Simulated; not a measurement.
Theory: DFT PBE, scalar-relativistic, plane waves, PAW. All cells share a 420 eV cutoff and Γ-centred k meshes spaced at most about 0.3 Å⁻¹ (about 0.25 or finer for metals, 2π included). Spin is collinear in cells that carry moments; the others ran without spin or lost their moments.

Each guess is relaxed in cell and atoms at zero pressure, on a coarse mesh first where it starts far from rest and then on a converged one. The steps can't lower the symmetry of the start, but it can rise. Energies are static (0 K, no zero-point motion).

Two unrelaxed guesses for VMo3S8:

A. (collinear spin from parallel moments)

Space group P-6m2 (No. 187). a = 3.297 Å, b = 3.297 Å, c = 27.276 Å, α = 90.00°, β = 90.00°, γ = 120.00°
| atom | site | symmetry | x | y | z |
| --- | --- | --- | --- | --- | --- |
| V | 1a | -6m2 | 0.0000 | 0.0000 | 0.0000 |
| Mo | 1b | -6m2 | 0.0000 | 0.0000 | 0.5000 |
| Mo | 2g | 3m. | 0.0000 | 0.0000 | 0.2500 |
| S | 2h | 3m. | 0.3333 | 0.6667 | 0.0589 |
| S | 2h | 3m. | 0.3333 | 0.6667 | 0.5589 |
| S | 2i | 3m. | 0.6667 | 0.3333 | 0.1911 |
| S | 2i | 3m. | 0.6667 | 0.3333 | 0.6911 |

B. (collinear spin from parallel moments)

Space group R-3m:H (No. 166). a = 6.306 Å, b = 6.306 Å, c = 22.365 Å, α = 90.00°, β = 90.00°, γ = 120.00°
| atom | site | symmetry | x | y | z |
| --- | --- | --- | --- | --- | --- |
| V | 3b | -3m | 0.3333 | 0.6667 | 0.1667 |
| Mo | 9d | .2/m | 0.3333 | 0.1667 | 0.1667 |
| S | 18h | .m | 0.5000 | 0.5000 | 0.1012 |
| S | 6c | 3m | 0.0000 | 0.0000 | 0.1012 |

**Question.** Do they relax into the same structure? If not, which is lower?

**Answer.** No. A ends lower, by 202 meV/atom. A: P-6m2 at 21.4 Å³/atom → P-6m2 at 21.2 Å³/atom; B: R-3m at 21.4 Å³/atom → R-3m at 22.0 Å³/atom. Counting S atoms around Mo and V (those within 1.25 times the shortest such distance or 1.15 times the sum of covalent radii, 1.27 where that leaves under three), the end of A and the end of B both have V 6, Mo 6. End of A. Conventional cell: a = 3.185 Å, c = 28.926 Å. V has 6 S at 2.36 Å; around Mo on a site of symmetry -6m2 lie 6 S at 2.41 Å; around S on its first site lie 3 V at 2.36 Å; 4 more sites not described. End of B. Conventional cell: a = 6.376 Å, c = 22.491 Å. V has 6 S at 2.37 Å and 6 Mo at 3.19 Å; around Mo lie 6 S at 2.42–2.43 Å, 2 V at 3.19 Å and 4 Mo at 3.19 Å; around S on a site of symmetry m lie 1 V at 2.37 Å and 2 Mo at 2.42 Å; 1 more site not described.

Ends held by symmetry can be saddle points. Neither end is the lowest form computed: that has V and Mo ordered on 2H molybdenite sites, space group P-6m2 (No. 187) and lies 0 meV/atom below the better end. No dispersion correction is applied, so the spacing and binding between layers, chains or molecules are poorly described (P-6m2, R-3m), and this can change margins and order among such cells. In R-3m an odd number of electrons in the primitive cell allows no gap without spin; a larger cell or a magnetic state could open one. No Hubbard U is applied to the 3d shell of V. Another magnetic order may lie lower. Some candidate types were left out of the draw beforehand, so a known form may be missing.
